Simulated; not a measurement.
The calculation used DFT PBE, scalar-relativistic, plane waves, PAW. All cells share a 420 eV cutoff and Γ-centred k meshes spaced at most about 0.3 Å⁻¹ (about 0.25 or finer for metals, 2π included). No spin polarisation.

All energies are static (0 K, no zero-point motion).

Problem. Order these relaxed structures of W₂Br₃ by energy, lowest first, with the energy over the lowest of them.
A. Space group R-3m (No. 166), trigonal, a = 8.439 Å, c = 11.003 Å. Around W lie 1 W at 2.22 Å and 3 Br at 2.54 Å; Br has 2 W at 2.54 Å.
B. Space group C2 (No. 5), monoclinic, a = 10.065 Å, b = 7.386 Å, c = 3.544 Å, β = 99.7°. Around W lie 1 W at 2.39 Å, 2 Br at 2.53–2.58 Å, 1 W at 2.54 Å and 1 Br at 2.75 Å; Br on a site of symmetry 2 has 2 W at 2.58 Å; Br on a site of symmetry 1 is surrounded by 1 W at 2.53 Å and 1 W at 2.75 Å.

Solution. B (0 meV/atom), A (466 meV/atom). Counting Br atoms around W (those within 1.25 times the shortest such distance or 1.15 times the sum of covalent radii, 1.27 where that leaves under three): B has W 3; A has W 3. Origin: A, invented; B, invented, then shaken at random and relaxed again. Shaken at random and relaxed again, A falls into B, 0.47 eV/atom lower, so it is a saddle point or a shallow minimum. Even the lowest of the cells shown lies +0.18 eV/atom against the elements.

Spin–orbit coupling, which can matter for W, is left out. In C2, R-3m an odd number of electrons in the primitive cell allows no gap without spin; a larger cell or a magnetic state could open one. A magnetic state wasn't ruled out in cells without spin, among them C2, R-3m. Cells without such a test can be saddle points. Some candidate types were left out of the draw beforehand, so a known form may be missing.
